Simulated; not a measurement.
**Forms of Cd₂Se₃: one energy to predict**

Level of theory: DFT PBE, scalar-relativistic, plane waves, PAW. Settings: cutoff 420 eV, Γ-centred meshes spaced at most about 0.3 Å⁻¹, and about 0.25 Å⁻¹ or finer for metals (2π included), Gaussian smearing. No spin polarisation.

These are static total energies at zero pressure. Rows are sorted by volume; energies count from the lowest form computed. Coordination counts Se atoms around Cd (those within 1.25 times the shortest such distance or 1.15 times the sum of covalent radii, 1.27 where that leaves under three; the shortest distance is added where it exceeds 1.18 times the sum of covalent radii; a slash parts the counts of unlike sites). The table shows 5 of 8 forms computed.

```
row                    form    source  atoms        coordination  V (Å³/atom)  gap on mesh (eV)  ΔE (meV/atom)
  1  tetradymite type, R-3m  invented      5                Cd 6         23.8                 0            150
  2                    R-3m  invented      5                Cd 6         26.0                 0              0
  3                   Pm-3m  invented      5  Cd 6/12 from 3.7 Å         28.7                 0            793
  4                   P-6m2  invented      5              Cd 3/6         30.8                 0              ?
  5                    P3m1  invented      5                Cd 4         32.5                 0            202
```

The cell of row 4:

```
CELL_PARAMETERS angstrom
4.40655 0.00000 0.00000
-2.20327 3.81618 0.00000
0.00000 0.00000 9.16926
ATOMIC_POSITIONS crystal
Cd 0.00000 0.00000 0.00000
Cd 0.33333 0.66667 0.50000
Se 0.66667 0.33333 0.14038
Se 0.66667 0.33333 0.85962
Se 0.00000 0.00000 0.50000
```

Task: How far above the lowest form does the open row lie?

Result: 176 meV/atom, which puts it above row 1 and below row 5. Counting Se atoms around Cd, row 4 has Cd 3/6 and the lowest form (row 2) has Cd 6. Row 4 and the lowest form (row 2) both hold Se–Se pairs.

An observed structure of this formula, if there is one, may be missing.

For metals, differences of a few meV/atom aren't resolved. Weakly bound directions are ill-defined at this level, which has no dispersion term (R-3m at 23.8 Å³/atom, P-6m2), and this can change margins and order among such cells. Cells relaxed within their symmetry can be saddle points. Some candidate types were left out of the draw beforehand, so a known form may be missing.

Selenium pairing probably explains much of the lowest form's advantage. Cadmium is divalent because its filled 4d shell stays out of bonding, so Cd₂Se₃ balances as two Cd²⁺, one Se²⁻ and one Se₂²⁻. Without pairs, the selenium 4p band would be left short of electrons.

Row 4 also has pairs, but its cell splits into a flat CdSe sheet with three-coordinate Cd and a layer in which Cd sits in a trigonal prism of Se₂ units. The underbonded Cd in the sheet and the stretched Se–Se contact, longer than a normal single bond, probably account for much of its energy cost. The stretching also lowers the empty σ* level of the pair, which may help close the gap that the ionic count would allow.

Coordination number alone doesn't set the order: rows 1 and 2 both have six-coordinate Cd but differ clearly in energy, and row 5 lies higher still despite the fourfold coordination familiar from CdSe. None of this shows that Cd₂Se₃ would resist separating into CdSe and selenium.
